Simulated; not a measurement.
Computed with an electronic-structure code, DFT PBE, scalar-relativistic, plane waves, PAW. All cells share a 420 eV cutoff and Γ-centred k meshes spaced at most about 0.3 Å⁻¹ (about 0.25 or finer for metals, 2π included). No spin polarisation in the final relaxations.

These are static total energies at zero pressure.

Compare these two cells of CdHg₃O₄, each relaxed at this level.

A.

```yaml
crystal:
  lattice:
    - [-2.40050, 2.40050, 5.08105]
    - [2.40050, -2.40050, 5.08105]
    - [2.40050, 2.40050, -5.08105]
  atoms:
    - { symbol: Cd, position: [0.00000, 0.00000, 0.00000] }
    - { symbol: Hg, position: [0.75000, 0.25000, 0.50000] }
    - { symbol: Hg, position: [0.25000, 0.75000, 0.50000] }
    - { symbol: Hg, position: [0.50000, 0.50000, 0.00000] }
    - { symbol: O, position: [0.50000, 0.00000, 0.50000] }
    - { symbol: O, position: [0.00000, 0.50000, 0.50000] }
    - { symbol: O, position: [0.23438, 0.23438, 0.00000] }
    - { symbol: O, position: [0.76562, 0.76562, 0.00000] }
```

B.

```yaml
crystal:
  lattice:
    - [3.37774, -5.13361, 0.00000]
    - [3.37774, 5.13361, 0.00000]
    - [0.00000, 0.00000, 3.40173]
  atoms:
    - { symbol: Cd, position: [0.00000, 0.00000, 0.50000] }
    - { symbol: Hg, position: [0.00000, 0.50000, 0.00000] }
    - { symbol: Hg, position: [0.50000, 0.50000, 0.50000] }
    - { symbol: Hg, position: [0.50000, 0.00000, 0.00000] }
    - { symbol: O, position: [0.74343, 0.74343, 0.00000] }
    - { symbol: O, position: [0.77586, 0.22414, 0.50000] }
    - { symbol: O, position: [0.22414, 0.77586, 0.50000] }
    - { symbol: O, position: [0.25657, 0.25657, 0.00000] }
```

Question: Which placement of the atoms is lower in energy, and by how much?

Answer: They are level within the accuracy (under 1 meV/atom apart). The two share one framework of sites and differ in which element sits where. A has Cd and Hg ordered on rock salt sites, space group I4/mmm (No. 139), 14.6 Å³/atom and no gap on its mesh; B has Cd and Hg ordered on rock salt sites, space group Cmmm (No. 65), 14.7 Å³/atom and no gap. Counting O atoms around Cd and Hg (those within 1.25 times the shortest such distance or 1.15 times the sum of covalent radii, 1.27 where that leaves under three; a plus sign parts nearer from farther groups; the shortest distance is added where it exceeds 1.18 times the sum of covalent radii; a slash parts the counts of unlike sites), A and B both have Cd 6, Hg 4+2 from 2.4 Å/6 from 2.4 Å. In A, Cd has 6 O at 2.38–2.40 Å; Hg on a site of symmetry -4m2 has 6 O at 2.41–2.54 Å; O on a site of symmetry mmm is surrounded by 2 Cd at 2.40 Å and 4 Hg at 2.40–2.54 Å; 2 more sites not described. In B, Cd is surrounded by 6 O at 2.30–2.43 Å; Hg on a site of symmetry 2/m has 4 O at 2.41 Å and 2 O at 2.57 Å; O on a site of symmetry 2mm has 2 Hg at 2.37 Å, 2 Cd at 2.43 Å and 2 Hg at 2.57 Å; 2 more sites not described. Both come from invented guesses.

The k mesh leaves some 4 meV/atom of noise in the energy of each metallic cell. Spin–orbit coupling, which can matter for Hg, is left out. Cells relaxed within their symmetry can be saddle points.

Timing: of two of the runs behind this (PBE cell relaxation; inputs of 8 atoms), the shorter took 13 min of wall time and the longer 31 min, on one thread of Intel Xeon at 2.5 GHz (Skylake/Cascade Lake). Launch command: `dft run input.yaml --threads 1 --pin off --max-ram 2560MiB --backend cpu --events-out ev --progress --plain --runs-dir out`. The hosts were shared with other jobs. The program was a development build.
